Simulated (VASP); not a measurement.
Wanted: the native input for a VASP 6.6.1 run.

- Task: single point
- Functional: PBE
- Dispersion: D3(BJ)
- Potentials or basis: VASP PAW PBE potentials, release 64 (In_d, N, H)
- Cutoff: 520 eV
- k mesh: 9 × 9 × 1
- Occupations: gaussian, width 0.02 eV
- Spin: no spin polarisation
- Dipole correction: yes
- Further INCAR settings: ALGO = Fast; EDIFF = 1e-06; NBANDS = 18

The structure of InH2N lies in POSCAR:

```
InH2N
1.0
    3.4733414207      0.0000000000      0.0000000000
   -1.7366707103      3.0693897003      0.0000000000
    0.0000000000      0.0000000000     32.0000000000
In N H
1 1 2
Direct
    0.3333065316      0.6666130633      0.5127668447
    0.6640921077      0.3281842153      0.4874084643
    0.3378156005      0.6756312011      0.5666120591
    0.6647857602      0.3295715204      0.4554001319
```

The cell was built by a generator and needn't be a form met in nature.

The cell isn't the ideal one: strain along x -0.020, atoms relaxed.

One way to write it, as run:

INCAR

```
PREC = Accurate
ENCUT = 520
EDIFF = 1E-6
ISMEAR = 0
SIGMA = 0.02
LREAL = F
LASPH = T
NELM = 100
ALGO = Fast
ISIF = 2
LWAVE = F
LCHARG = F
LDIPOL = T
IDIPOL = 3
DIPOL = 0.5 0.5 0.506
GGA = PE
IVDW = 12
NBANDS = 18
```

KPOINTS

```
regular mesh
0
Gamma
  9 9 1
```

Potentials or basis: VASP PAW PBE potentials, release 64 (In_d, N, H).

Launch:

```console
$ cat potpaw_PBE.64/In_d/POTCAR potpaw_PBE.64/N/POTCAR potpaw_PBE.64/H/POTCAR > POTCAR
$ mpirun -np 1 vasp_std > vasp.out
```

Results of the run:

```json
{"Largest force": "0.048 eV/Å", "Band gap on the k mesh": "2.27 eV, direct", "Dispersion energy per atom": "-0.074 eV"}
```

Caveat: spin-orbit coupling is left out, which moves the levels of the heavy elements.

It took 3.4 min on 1 thread of Intel(R) Xeon(R) Platinum 8375C CPU @ 2.90GHz (Ice Lake) (shared host), peak memory 0.56 GiB.
